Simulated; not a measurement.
Start of a relaxation of In2GaAs3:

```
In Ga As
1.0
     6.05873   -3.49801    0.00000
     6.05873    3.49801    0.00000
     0.00000    0.00000    6.66125
In Ga As
4 2 6
Direct
  0.16667 0.50000 0.49998
  0.50000 0.83333 0.49998
  0.50000 0.16667 0.99998
  0.83333 0.50000 0.99998
  0.83333 0.16667 0.49998
  0.16667 0.83333 0.99998
  0.16667 0.50000 0.87402
  0.83333 0.16667 0.87402
  0.50000 0.83333 0.87402
  0.50000 0.16667 0.37402
  0.16667 0.83333 0.37402
  0.83333 0.50000 0.37402
```

All numbers below come from DFT PBE, scalar-relativistic, plane waves, PAW. Cutoff 420 eV, Gaussian smearing, Γ-centred meshes. Cell and atoms relax first on a coarse mesh and then on a finer one. In between, the cell is made exact in the group found at 0.06 Å. In metals the finer mesh still leaves noise of several meV/atom or more. The steps can't lower the symmetry of their start. No spin polarisation.

A guess keeps its type if space group and coordination stay and the shape of the cell changes little (axis ratios within about 15 %, angles within 6°); the volume may change.

Q: Does it keep its structure type, or change into something else?

A: It keeps its type. The symmetry stays Cmc2_1 (No. 36). The volume per atom grows by 16.8 %, from 23.5 to 27.5 Å³. The shortest distance goes from 2.48 Å (Ga–As and In–As) to 2.49 Å (Ga–As). Counting neighbours within 15 % of an atom's shortest distance, the start has As 4, Ga 4, In 4 and the end As 4, Ga 4, In 4.

The last run used a 6×6×6 mesh for its 12-atom cell and Gaussian smearing of 0.10 eV. A structure relaxed within its symmetry needn't be a true minimum.

Wall-clock times with 12 atoms in the input, where recorded: PBE single point, 9.5 s; PBE cell relaxation (2 runs), 58 s to 4.5 min each. They ran on 4 threads of Arm Neoverse V1. Launch command: `dft run input.yaml --threads 4 --pin off --max-ram 8192MiB --backend cpu --events-out ev --progress --plain --runs-dir out`. This isn't a like-for-like benchmark. The hosts were shared, so the times are rough. The program was a development build.
